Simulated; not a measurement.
Al started on a N site in wurtzite AlN, 96 atoms, charge 0

All numbers come from an electronic-structure code (PAW, plane waves, no spin–orbit coupling) at the single k point (¼, ¼, ¼) without its symmetry partners. The atoms were relaxed with PBEsol in a fixed cell; other functionals are single points on those atoms unless said otherwise. The valence top and gap of the host come from its small cell on a dense mesh, with the band extrema sought between the mesh points, lined up by the mean potential, PBEsol gap 4.09 eV, HSE06 gap 5.54 eV.

Relaxed structure:

```yaml
crystal:
  lattice:
    - [9.34145, 0.00000, 0.00000]
    - [0.00000, 10.78657, 0.00000]
    - [0.00000, 0.00000, 9.96706]
  atoms:
    - { symbol: Al, position: [0.16498, 0.08383, 0.25006] }
    - { symbol: Al, position: [0.16577, 0.08427, 0.75057] }
    - { symbol: Al, position: [0.99987, 0.33406, 0.25039] }
    - { symbol: Al, position: [0.00106, 0.33419, 0.74946] }
    - { symbol: Al, position: [0.49931, 0.08232, 0.25029] }
    - { symbol: Al, position: [0.50026, 0.08343, 0.75001] }
    - { symbol: Al, position: [0.33538, 0.33281, 0.24931] }
    - { symbol: Al, position: [0.33003, 0.33027, 0.74516] }
    - { symbol: Al, position: [0.16711, 0.58469, 0.24979] }
    - { symbol: Al, position: [0.16441, 0.58168, 0.74523] }
    - { symbol: Al, position: [0.99916, 0.83288, 0.25103] }
    - { symbol: Al, position: [0.00035, 0.83333, 0.75213] }
    - { symbol: Al, position: [0.83365, 0.08248, 0.25065] }
    - { symbol: Al, position: [0.83543, 0.08374, 0.75164] }
    - { symbol: Al, position: [0.66409, 0.33185, 0.24927] }
    - { symbol: Al, position: [0.67240, 0.33003, 0.74731] }
    - { symbol: Al, position: [0.47775, 0.57350, 0.16512] }
    - { symbol: Al, position: [0.50202, 0.58365, 0.74347] }
    - { symbol: Al, position: [0.33055, 0.83182, 0.24917] }
    - { symbol: Al, position: [0.33291, 0.83895, 0.74718] }
    - { symbol: Al, position: [0.82896, 0.58227, 0.25329] }
    - { symbol: Al, position: [0.83966, 0.58155, 0.75718] }
    - { symbol: Al, position: [0.66398, 0.83134, 0.25388] }
    - { symbol: Al, position: [0.66812, 0.83988, 0.75768] }
    - { symbol: Al, position: [0.51914, 0.58998, 0.39353] }
    - { symbol: Al, position: [0.00027, 0.17183, 0.49971] }
    - { symbol: Al, position: [0.99962, 0.16724, 0.00043] }
    - { symbol: Al, position: [0.33331, 0.16251, 0.49833] }
    - { symbol: Al, position: [0.33162, 0.16546, 0.00049] }
    - { symbol: Al, position: [0.17110, 0.41834, 0.49641] }
    - { symbol: Al, position: [0.16598, 0.41599, 0.99882] }
    - { symbol: Al, position: [0.00338, 0.66869, 0.49984] }
    - { symbol: Al, position: [0.99973, 0.66575, 0.00380] }
    - { symbol: Al, position: [0.67094, 0.15820, 0.49976] }
    - { symbol: Al, position: [0.66761, 0.16450, 0.00085] }
    - { symbol: Al, position: [0.51141, 0.39742, 0.50316] }
    - { symbol: Al, position: [0.49982, 0.40209, 0.98034] }
    - { symbol: Al, position: [0.32440, 0.68489, 0.50188] }
    - { symbol: Al, position: [0.31870, 0.67392, 0.97993] }
    - { symbol: Al, position: [0.16076, 0.92425, 0.50035] }
    - { symbol: Al, position: [0.16458, 0.91804, 0.00093] }
    - { symbol: Al, position: [0.83307, 0.41858, 0.49892] }
    - { symbol: Al, position: [0.83353, 0.41469, 0.00257] }
    - { symbol: Al, position: [0.68977, 0.68038, 0.52782] }
    - { symbol: Al, position: [0.66997, 0.66886, 0.99491] }
    - { symbol: Al, position: [0.50091, 0.91471, 0.49930] }
    - { symbol: Al, position: [0.49805, 0.91819, 0.00277] }
    - { symbol: Al, position: [0.83898, 0.92029, 0.50180] }
    - { symbol: Al, position: [0.83438, 0.91696, 0.00376] }
    - { symbol: N, position: [0.99886, 0.16761, 0.19063] }
    - { symbol: N, position: [0.00009, 0.16832, 0.69112] }
    - { symbol: N, position: [0.33200, 0.16499, 0.19106] }
    - { symbol: N, position: [0.33340, 0.16392, 0.68902] }
    - { symbol: N, position: [0.16775, 0.41731, 0.19051] }
    - { symbol: N, position: [0.16699, 0.41641, 0.68670] }
    - { symbol: N, position: [0.99578, 0.66557, 0.19367] }
    - { symbol: N, position: [0.99988, 0.66791, 0.69050] }
    - { symbol: N, position: [0.66690, 0.16397, 0.19074] }
    - { symbol: N, position: [0.66818, 0.16372, 0.69047] }
    - { symbol: N, position: [0.49871, 0.40018, 0.16684] }
    - { symbol: N, position: [0.50146, 0.41311, 0.69653] }
    - { symbol: N, position: [0.31411, 0.67442, 0.16592] }
    - { symbol: N, position: [0.33225, 0.66907, 0.69534] }
    - { symbol: N, position: [0.16396, 0.91779, 0.19071] }
    - { symbol: N, position: [0.16413, 0.91855, 0.69072] }
    - { symbol: N, position: [0.83133, 0.41613, 0.19294] }
    - { symbol: N, position: [0.83503, 0.41822, 0.69034] }
    - { symbol: N, position: [0.65683, 0.66214, 0.19343] }
    - { symbol: N, position: [0.67446, 0.67111, 0.71382] }
    - { symbol: N, position: [0.49829, 0.91491, 0.19290] }
    - { symbol: N, position: [0.50200, 0.91695, 0.69060] }
    - { symbol: N, position: [0.83154, 0.91465, 0.19321] }
    - { symbol: N, position: [0.83511, 0.91760, 0.69317] }
    - { symbol: N, position: [0.16335, 0.08776, 0.44006] }
    - { symbol: N, position: [0.16487, 0.08351, 0.94077] }
    - { symbol: N, position: [0.00197, 0.33737, 0.44015] }
    - { symbol: N, position: [0.99947, 0.33333, 0.94073] }
    - { symbol: N, position: [0.50145, 0.08135, 0.44069] }
    - { symbol: N, position: [0.49961, 0.08386, 0.94111] }
    - { symbol: N, position: [0.33550, 0.32819, 0.44127] }
    - { symbol: N, position: [0.32671, 0.32915, 0.93349] }
    - { symbol: N, position: [0.16793, 0.58676, 0.44161] }
    - { symbol: N, position: [0.15945, 0.58016, 0.93353] }
    - { symbol: N, position: [0.00095, 0.83429, 0.44168] }
    - { symbol: N, position: [0.99929, 0.83179, 0.94268] }
    - { symbol: N, position: [0.83940, 0.08278, 0.44070] }
    - { symbol: N, position: [0.83439, 0.08205, 0.94190] }
    - { symbol: N, position: [0.67720, 0.31988, 0.44042] }
    - { symbol: N, position: [0.67311, 0.32887, 0.93529] }
    - { symbol: N, position: [0.49567, 0.58140, 0.95035] }
    - { symbol: N, position: [0.32499, 0.84784, 0.44030] }
    - { symbol: N, position: [0.33206, 0.84041, 0.93503] }
    - { symbol: N, position: [0.83885, 0.58677, 0.44385] }
    - { symbol: N, position: [0.83431, 0.58131, 0.94627] }
    - { symbol: N, position: [0.67431, 0.83917, 0.44466] }
    - { symbol: N, position: [0.66581, 0.83635, 0.94662] }
```

Chemical potentials μ are those of reference phases of the elements at zero temperature by the same functional (the usual solids, diamond for C, grey Sn, and the molecules H2, N2, O2, F2, Cl2, Br2 and S8).

```csv
functional,E(defect) − E(host) − Σ nμ + q·E_VBM (eV),monopole (eV),alignment (eV),formation energy at E_F = VBM (eV),moment (μB),"wall time, shared host"
PBEsol,11.46,0.00,0.00,11.46,0 (no spin),10 s on NVIDIA GB200 (relaxation)
```

Estimate the formation energy and moment that HSE06 gives on these atoms.

12.03 eV at E_F = VBM, moment 0 (no spin).

HSE06 one-electron levels near the gap (the ten most localised at most), from the host's valence top:

| level (eV) | spin | filling | atoms sharing it | element of the atom with most weight |
| --- | --- | --- | --- | --- |
| -0.29 | both | 2.00 | 49.8 | spread |
| -0.18 | both | 2.00 | 54.0 | spread |
| -0.14 | both | 2.00 | 51.2 | spread |
| -0.01 | both | 2.00 | 17.6 | Al |
| 3.13 | both | 2.00 | 7.7 | Al |
| 3.20 | both | 2.00 | 7.7 | Al |
| 4.69 | both | 0.00 | 8.6 | Al |

All elements are taken at their own reference at once; growth conditions shift these energies, within the limits that competing phases set.

One k point and a cell of this size can leave errors of several tenths of an eV in such numbers.

Placing Al on the N site is very costly, at 12.03 eV with HSE06 for the neutral defect. Strong, polar Al–N bonds give way to Al–Al contacts, and the large Al atom must fit into a site made for a small anion. The coordinates show the surrounding Al atoms pushed outward, so strain adds to the chemical penalty.

The gap levels follow from electron counting. Al brings two valence electrons fewer than N, leaving four for the p-like, t2-derived states of the Al cluster. These fill the close pair at 3.13 and 3.20 eV, near mid-gap, and leave the localised level at 4.69 eV, high in the gap, empty. This pattern suggests a Jahn–Teller-type splitting, enhanced by the wurtzite crystal field.

The filled and empty levels suggest that the defect could both give up and accept electrons, but they are not charge transition levels. The zero moment is imposed, and with four electrons in a t2-derived shell a triplet is a plausible competitor that remains untested.
